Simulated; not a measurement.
**Al4Sn3 polymorphs, one row open**

The calculation used DFT PBE, scalar-relativistic, plane waves, PAW. All cells share a 420 eV cutoff and Γ-centred k meshes spaced about 0.3 Å⁻¹ or finer (0.25 for metals, 2π included). No spin polarisation.

All energies are static (0 K, no zero-point motion). Rows are sorted by volume; energies count from the lowest form computed. Coordination counts all near atoms (those within 1.25 times the shortest distance at each site; a plus sign parts nearer from farther groups; a slash parts the counts of unlike sites). The table shows 5 of 6 forms computed.

| row | form | source | atoms | coordination | V (Å³/atom) | gap on mesh (eV) | ΔE (meV/atom) |
| --- | --- | --- | --- | --- | --- | --- | --- |
| 1 | R-3m | invented | 7 | Al 12/6+6, Sn 12 | 22.2 | 0 | 0 |
| 2 | I-43d | invented | 14 | Al 9, Sn 8 | 22.5 | 0 | 58 |
| 3 | P6/mmm | invented | 7 | Al 2+6/6+4, Sn 8/12 | 22.5 | 0 | ? |
| 4 | R-3m | invented | 7 | Al 6, Sn 6 | 23.1 | 0 | 71 |
| 5 | I4/mmm | invented | 7 | Al 8/9, Sn 4/6 | 23.4 | 0 | 75 |

The cell of row 3:

```
CELL_PARAMETERS angstrom
5.72480 0.00000 0.00000
-2.86240 4.95783 0.00000
0.00000 0.00000 5.56131
ATOMIC_POSITIONS crystal
Al 0.50000 0.00000 0.50000
Al 0.00000 0.50000 0.50000
Al 0.50000 0.50000 0.50000
Al 0.00000 0.00000 0.00000
Sn 0.33333 0.66667 0.00000
Sn 0.66667 0.33333 0.00000
Sn 0.00000 0.00000 0.50000
```

**Question.** How far above the lowest form does the open row lie?

**Answer.** 63 meV/atom, which puts it above row 2 and below row 4. Counting all near atoms, row 3 has Al 2+6/6+4, Sn 8/12 and the lowest form (row 1) has Al 12/6+6, Sn 12.

An observed structure of this formula, if there is one, may be missing.

For metals, differences of a few meV/atom aren't resolved. Cells relaxed within their symmetry can be saddle points. Some candidate types were left out of the draw beforehand, so a known form may be missing.

Cost: 12 of the runs behind this (PBE cell relaxation; inputs of 7 to 14 atoms) needed 7.8 s to 6.5 min of wall time each (median 57 s), on one thread of Arm Neoverse V2. Launch command: `dft run input.yaml --threads 1 --pin off --max-ram 2560MiB --backend cpu --events-out ev --progress --plain --runs-dir out`. The hosts were shared with other jobs. The program was a development build.
